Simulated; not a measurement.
An input:

```yaml
crystal:
  lattice:
    - [-1.1965665754, 1.1965644842, 1.6921531153]
    - [1.1965644842, -1.1965665754, 1.6921531153]
    - [1.1965665771, 1.1965665771, -1.6921569452]
  atoms:
    - { symbol: C, position: [1.058e-07, 0.9999998942, 1.0] }
    - { symbol: C, position: [0.7499998942, 0.2500001058, 0.5] }
hamiltonian:
  xc: lda
  pseudopotentials:
    kind: paw
    paw:
      C: "pseudopotentials/C.paw"
basis:
  ecutwfc: 420
  fft_grid_basis: typed
kpoints:
  mp_grid: { grid: [17, 17, 20], shift: [0, 0, 0] }
magnetization:
  spin_polarized: false
scf:
  occupations: { method: fermi_dirac, width: 0.1 }
  lower_state_search: "off"
output:
  stress: true
```

Output

```
Warning: the atoms were moved onto the symmetric positions of the space group found under crystal.symmetry.tolerance 1.0e-5 (fractional; no operation is sought that the atoms, as they stand in a round, miss by more than twice it, and no atom is moved by as much as it), and the run uses the moved positions. Before a round's move an operation carried an atom to 7.16e-7 Å from where it should land, the largest such distance. Atom 0 (counting from 0) moved farthest, by 3.58e-7 Å; the longest move in fractions of the cell, of whichever atom, is 0.01 of the tolerance, in 1 round. To run the atoms as typed, lower crystal.symmetry.tolerance until the operations that they miss are no longer found, or set crystal.symmetry.detect: false (a key that needs symmetry detection or time reversal refuses this as the deck is read). The positions used, in the order of the run's atom list: position: [-2.0289086064700663e-19, 1.0, 1.0]; position: [0.75, 0.25, 0.5]; The lattice was moved too: crystal.lattice, of which some number shows no typed digit to judge by, misses the space group found at crystal.symmetry.tolerance 1.0e-5 by more than rounding, which is why this is a warning: the operation that it misses by the most changes a squared length by the fraction 6.27e-6, and from 1e-6 on that is taken for a strain and not for rounding. The run uses the lattice that is a stretch of the typed one, with no rotation, onto the one that keeps every operation to a double's rounding (on a very oblique basis the stretch itself rounds by more); the deck's lattice vector that moved farthest moved by 3.75e-6 Å. To run the lattice as typed, set crystal.symmetry.tolerance under 4.43e-6, the least fraction by which an operation that the lattice misses changes a squared length (the same key also sets how far an atom may lie from its image, so lowering it can lose operations that the atoms keep only within it), or set crystal.symmetry.detect: false, as for the atoms. crystal.lattice made exact, in Å and degrees: [[-1.1965646994142796, 1.196566361888785, 1.6921531153002378], [1.196566361888785, -1.1965646994142796, 1.6921531153002378], [1.1965646994139911, 1.1965646994139911, -1.6921542908792504]]. Pasted over the deck's crystal.lattice, beside positions in fractional coordinates, it runs the same cell (given as lengths and angles, that cell in the form's own orientation, a rigid turn of the misfit's size from the one run here, for which a checkpoint.post_process_only pass over this run's state can be refused: where this run relaxes nothing, give such a pass this deck's own crystal.lattice, as typed; behind a relaxation, as crystal.lattice, the state's own cell, identity.cell in its checkpoint.json), and a matrix so pasted ends this notice, except on a very skew basis of the lattice, where the rounding of the pasted numbers themselves can read as a misfit: the cell is then moved again, and that move is told again. The lattice as run is in this notice's lattice.as_run_ang field (Run.prep()["deck_notices"] in Python, the deck_notice line of an events file, deck_notices of dft run --dry-run=json, or deck_notices in record.json in the deck's checkpoint.write directory).
Warning: 32 symmetry operations that the atoms keep within the bar at which the run's group was sought (crystal.symmetry.tolerance 1.0e-5, or twice it) were not taken beside the 16 unitary ones that the detection took (of a slab, those that keep its plane). If the more symmetric cell is meant, write the vectors of crystal.lattice to more decimals, or, with the positions in fractional coordinates, give it by lengths and angles (which lays the cell in the standard orientation, to which the deck's other Cartesian keys then refer), with the lengths that are meant to be equal typed equal, the angles likewise, and each angle that the symmetry fixes typed at its exact value (of a frozen-density pass: in the run whose state it reads). The detection then takes those 32 too, where the atoms keep them as a group. The lattice (crystal.lattice as typed, or as saved on a frozen-density pass laid at its state's geometry) misses each of them by more than the tolerance, the farthest off changing a squared length by the fraction 5.5e-5. The run does not impose them: its cell is that one, or, where this deck is also told that its lattice was moved onto its group, that cell laid onto the operations that were taken. If the cell is strained on purpose, what lies past the tolerance is rightly left out.
Warning: the record states the generating functional pbe (its physics header spells it `PBE`), which answers neither for hamiltonian.xc's functional nor for the lda family's — results may be inconsistent (PPs are generated against a specific XC)
Warning: crystal.symmetry: narrowed to the stabiliser of the k-point mesh — unitary ops 16 → 4; excluded 12 operations that carry a point of the 17×17×20 mesh (shift [0, 0, 0]) off the mesh (the run samples exactly the mesh kpoints.mp_grid names, as under crystal.symmetry.detect: false, and its converged state has the mesh's symmetry, not the crystal's; ε∞, the Born charges and the force constants of a linear response (`dielectric:` by the response, `phonons.method: dfpt`) are averaged over those of the crystal's operations that the state keeps within a tolerance, where `mesh_tensors`, `unaveraged_element` or `gamma_mean_max_change_ev_ang2` stands beside them; a row that `dielectric.field_direction` solves alone is averaged likewise, with nothing beside; a Γ-centred mesh of equal divisions is mapped onto itself by every operation and keeps the whole group, as does a half-shifted one under kpoints.further_shifts: images)
Engine: dft, aarch64-unknown-linux-gnu
Pseudopotentials: kind: paw
Pseudopotential: C, paw, valence charge 4, recommended cutoff 420 eV (normal) 
Functional definition: SPW92
  exchange = slater_x
  correlation = pw_c
Crystal: 2 atoms, lattice volume = 9.691 Å³
Basis set: ecut = 420 eV, 169 PW (Γ)
...
Warning: crystal.symmetry: narrowed to the stabiliser of the k-point mesh — unitary ops 16 → 4; excluded 12 operations that carry a point of the 17×17×20 mesh (shift [0, 0, 0]) off the mesh (the run samples exactly the mesh kpoints.mp_grid names, as under crystal.symmetry.detect: false, and its converged state has the mesh's symmetry, not the crystal's; ε∞, the Born charges and the force constants of a linear response (`dielectric:` by the response, `phonons.method: dfpt`) are averaged over those of the crystal's operations that the state keeps within a tolerance, where `mesh_tensors`, `unaveraged_element` or `gamma_mean_max_change_ev_ang2` stands beside them; a row that `dielectric.field_direction` solves alone is averaged likewise, with nothing beside; a Γ-centred mesh of equal divisions is mapped onto itself by every operation and keeps the whole group, as does a half-shifted one under kpoints.further_shifts: images)
Engine: dft, aarch64-unknown-linux-gnu
Pseudopotentials: kind: paw
Pseudopotential: C, paw, valence charge 4, recommended cutoff 420 eV (normal) 
Functional definition: SPW92
  exchange = slater_x
  correlation = pw_c
Crystal: 2 atoms, lattice volume = 9.691 Å³
Basis set: ecut = 420 eV, 169 PW (Γ)
Bands: 8, of which v1, the nominal top of the filled ones, is band 4 counted from 1 (3 counted from 0)
Symmetry: 4 space group operations
k-points: 1539 of 5780
Non-local potential: C, projectors of the file, l = 0: 2, l = 1: 2, l = 2: 1
PAW form: soft (Blöchl's): semilocal exchange-correlation on the pseudo side does not see the compensation charge
PAW frozen core: C, regenerated for the run's functional, and the local potential with it (the file was generated under x = pbe(κ = 0.804, μ = 0.2195149727645171), c = pbe(β = 0.06672455060314922))
PAW one-centre angular grid: C, 110 points (default); XC on 64 Gauss nodes
Initial density: superposition of atomic densities (neutral atoms: chi_scale 0, normalization atom), corrected by the library's trained network
Initial wavefunctions: pseudopotential atomic-orbital guess
Functional: x = slater, c = lda
SCF iter   1: F=—  HF=-485.706095 eV  |F-HF|=—  |Δ(HF+E_count)|=         —  Δρ=1.07e-2  dr2=6.24e-3  ethr=1.77e-3  ⟨swp⟩=4.6  Hψ=79701  notcnv=0
SCF iter   2: F=—  HF=-485.704113 eV  |F-HF|=—  |Δ(HF+E_count)|=   1.98e-3  Δρ=4.40e-3  dr2=8.67e-4  ethr=7.79e-5  ⟨swp⟩=1.0  Hψ=24624  notcnv=0
SCF iter   3: F=—  HF=-485.703836 eV  |F-HF|=—  |Δ(HF+E_count)|=   2.77e-4  Δρ=5.06e-4  dr2=6.76e-6  ethr=1.08e-5  ⟨swp⟩=2.0  Hψ=18140  notcnv=0
SCF iter   4: F=—  HF=-485.703835 eV  |F-HF|=—  |Δ(HF+E_count)|=   9.37e-7  Δρ=2.82e-5  dr2=4.14e-8  ethr=8.45e-8  ⟨swp⟩=1.1  Hψ=12570  notcnv=0
iter 5 did not close the SCF: its close was put off for the readings that it lacked (scf_convergence_deferred on its scf_iter line)
SCF iter   5: F=-485.703835 eV  HF=-485.703835 eV  |F-HF|=2.27e-11  |Δ(HF+E_count)|=  4.71e-10  Δρ=4.57e-6  dr2=4.08e-10  ethr=5.17e-10  ⟨swp⟩=2.0  Hψ=18315  notcnv=0
SCF iter   6: F=-485.703835 eV  HF=-485.703835 eV  |F-HF|=2.18e-11  |Δ(HF+E_count)|=  2.33e-12  Δρ=1.86e-6  dr2=7.60e-11  ethr=5.10e-12  ⟨swp⟩=1.0  Hψ=32783  notcnv=0
SCF 1 converged in 6 iterations: F = -485.703835 eV  dr2 = 7.60e-11
SCF converged after 6 iterations
Free energy (F): -485.703835 eV
Harris-Foulkes:  -485.703835 eV  (|F-HF|=2.18e-11)
Internal energy: -485.703835 eV  (E = F + TS)
E sigma→0 (E₀):  -485.703835 eV
Fermi energy:    18.294967 eV
--- Per-component energies (eV) ---
  E_band       = 49.110303
  E_kinetic    = 196.042647
  E_local      = -113.158141  (includes V_loc(G=0)·N_el)
  E_nonlocal   = 57.820007
  E_hartree    = 24.508260
  E_xc         = -99.651113
  E_vxc        = -124.197069  (∫ρ·V_xc dr)
  E_paw        = -184.679338  (= ΣΔE_a)
  E_vpaw       = -16.413671  (= ΣTr[D̂ρ^β])
  E_aug_tail   = 0.000022  (compensation charges beyond the density's cutoff)
  E_ewald      = -366.711844
  E_core_change = 0.125665  (= ΣΔE_core)
  E_smearing   = -0.000000  (= −TS)
  E_closure    = 0.000000  (closes the sum)
  Σ components = -485.703835   (vs F -485.703835, Δ=0.00e0)
--- Stress (GPa, compression-positive) ---
       75.236864       0.000491       0.000305
        0.000491      75.236864       0.000305
        0.000305       0.000305      75.266176
  P = ⅓ Tr σ = 75.2466 GPa (752.466 kbar)
```

The run behind this (2 atoms in its input) took 3.3 s of wall time on 2 threads of Arm Neoverse V2. The host was shared with other jobs. The program was a development build.
